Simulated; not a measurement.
SiGeO4 (monoclinic HfO2 sites, P2_12_12): the band gap by level of theory

All numbers come from a plane-wave code. Note: simulated data, non-magnetic, for a generated structure that need not be the stable one.

Structure: a 12-atom cell of SiGeO4 built on monoclinic HfO2 (relaxed group P2_12_12), at its r2SCAN minimum. It is orthorhombic, P2_12_12 (No. 18); a = 4.185 Å, b = 4.628 Å, c = 5.187 Å in the conventional setting, 8.37 Å³ an atom. Si is surrounded by 6 O at 1.77–1.82 Å; Ge is surrounded by 6 O at 1.84–1.93 Å; O is surrounded by 2 Si at 1.77–1.81 Å and 1 Ge at 1.93 Å; O is surrounded by 1 Si at 1.82 Å and 2 Ge at 1.84–1.86 Å.

```
CELL_PARAMETERS angstrom
4.61307 0.00000 0.37009
0.00000 4.18466 0.00000
-0.41477 0.00000 5.16990
ATOMIC_POSITIONS crystal
Si 0.25000 0.50000 0.40735
Si 0.75000 0.00000 0.59265
Ge 0.75000 0.50000 0.09756
Ge 0.25000 0.00000 0.90244
O 0.42647 0.76164 0.62522
O 0.57353 0.26164 0.37478
O 0.58731 0.22578 0.85598
O 0.41269 0.72578 0.14402
O 0.08731 0.27422 0.14402
O 0.91269 0.77422 0.85598
O 0.92647 0.73836 0.37478
O 0.07353 0.23836 0.62522
```

Relaxed lattice by functional, symmetry kept:

| functional | k mesh | a (Å) | b (Å) | c (Å) | volume (Å³/atom) |
| --- | --- | --- | --- | --- | --- |
| PBE | 6×6×6 | 4.236 | 4.681 | 5.255 | 8.68 |
| r2SCAN | 6×6×4 | 4.185 | 4.628 | 5.187 | 8.37 |

Gaps on the r2SCAN cell, each the least over its mesh and the special points:

| level | k mesh | gap (eV) | kind | edges | least direct gap (eV) |
| --- | --- | --- | --- | --- | --- |
| PBE | 6×6×6 | 3.54 | direct | Γ | 3.54 |
| PBE+SOC | 6×6×6 | 3.55 | direct | Γ | 3.55 |
| r2SCAN | 6×6×6 | 4.31 | direct | Γ | 4.31 |
| HSE06 | 4×4×4 | 5.49 | direct | Γ | 5.49 |
| PBE0 | 4×4×4 | 6.24 | direct | Γ | 6.24 |

PBE: smearing of 0.02 eV; the others have fixed occupations.
Wave cutoffs: 420 eV, 500 eV (r2SCAN).

The HSE06 gap is direct at Γ: 5.49 eV. Spin-orbit coupling changes the PBE gap by 0.000 eV, to 3.55 eV.

r2SCAN covers 39 % of the step from PBE to HSE06. Spin-orbit coupling moves the least or the direct gap by up to 0.01 eV, so it can be left out where a tenth of an eV counts. All these functionals give a gap of the same kind, direct.

Only the levels marked +SOC include spin-orbit coupling.

The meshes of the hybrids are coarse, so their gaps aren't converged to the digits shown.

Time and hardware: 7 timed runs behind this (inputs of 12 atoms) took 4.8 to 54 s of wall time each (median 13 s), on one NVIDIA H100 GPU, with 2 threads of AMD EPYC 7R13 (Zen 3). Of these: PBE band structure, 4.8 s; r2SCAN relaxation, 9.1 s; r2SCAN single point, 11 s; PBE relaxation, 34 s; PBE0 single point, 44 s; HSE06 single point, 54 s. The times give a sense of scale, and aren't a controlled comparison. The hosts were shared with other jobs. The program was a development build.
